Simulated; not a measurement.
**FeO2: forces and stress of a distorted cell**

This is FeO2 placed on the sites of a small cell holding one bonded unit (a generated, not necessarily known, phase), then sheared and rattled.

All-electron LAPW; functional PBE; scalar-relativistic, point nuclei. Occupations are Fermi–Dirac at 0.15 eV on a coarse k-mesh, 2×2×2 (half-step shift); the results hold for that mesh. In metals such a mesh can move stress, forces and moments by their own size. Spin-restricted. With Fe in the cell, a run with spin could end lower. Atoms are numbered as listed.

Extended XYZ with forces in eV/Å (energy in eV, pressure in GPa):

```xyz
3
Lattice="-0.1135 3.3250 3.5706 3.5234 -0.1744 3.6315 3.4782 3.3406 -0.1291" Properties=species:S:1:pos:R:3:forces:R:3 pbc="T T T" free_energy=-38721.7784 pressure=-3.31
O     6.0258    3.1299    4.2181   -3.5072    1.2834    0.6799
Fe    4.2727    2.4769    4.0762    2.4596    0.6854    0.3280
O     6.7299    2.1413    3.7957    1.0476   -1.9688   -1.0079
```

Stress (GPa; xx, yy, zz, yz, xz, xy; compression positive): -8.55, -0.28, -1.11, 1.70, -1.13, -5.09.
